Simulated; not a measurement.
**SrTe, relaxed from a PbO-type start to space group Pm-3m (read at 0.02 Å)**

Method: PBEsol, scalar-relativistic; no spin polarisation; PAW, 420 eV, Γ-centred 6×6×8 mesh, 0.05 eV Gaussian smearing; PAW files: the program's generated set soft_2.

```xyz
4
Lattice="5.6775 0.0000 0.0000 0.0000 5.6775 0.0000 0.0000 0.0000 4.0139" Properties=species:S:1:pos:R:3 pbc="T T T"
Sr    2.8388    0.0000    2.0069
Sr    0.0000    2.8388    2.0069
Te    0.0000    0.0000    0.0000
Te    2.8388    2.8388    0.0000
```

This is a trial structure: the heavier alkaline earths' oxides and chalcogenides take the rock-salt structure.

Cell and atoms are those of this level's equilibrium.

Path: Γ–X–M–Γ–R–X | R–M, with Γ = (0.000, 0.000, 0.000), X = (0.500, 0.500, 0.000), M = (1.000, 0.000, 0.000), R = (1.000, 0.000, 0.500) in reciprocal vectors of the calculation's cell.

The run's cell is 2 times the crystal's primitive cell, so the bands are folded: in its zone Γ = M, which the primitive cell's zone keeps apart.

Is it a metal or an insulator, and if it has a gap, where are the band edges on this path?

An insulator with a gap of 0.31 eV on the path, the valence band topping at Γ and the conduction band bottoming at Γ; the smallest direct gap is 0.31 eV.

Levels between -4 and 4 eV from the Fermi level at the path's named points:
| point | below E_F (eV) | above E_F (eV) |
| --- | --- | --- |
| Γ and M | -3.30 -3.30 -0.92 -0.92 -0.91 -0.15 | 0.15 0.55 0.55 1.69 2.72 2.88 2.88 |
| X | -1.20 -1.20 -1.20 -1.20 | 1.53 1.53 |
| R | -3.68 -3.68 -3.68 -1.20 -1.20 | 1.53 3.18 3.18 3.18 |

Formal charges Sr²⁺, Te²⁻ balance and leave closed shells on every ion, so a band insulator is expected, and the gap is 0.31 eV.

These numbers lack spin–orbit coupling. Spin–orbit coupling shifts the heavy anion's p levels by more than this gap and may close it.

Cost: the PBEsol single point behind this (4 atoms in its input) took 23 s of wall time on 4 threads (processor not recorded). The program was a development build.
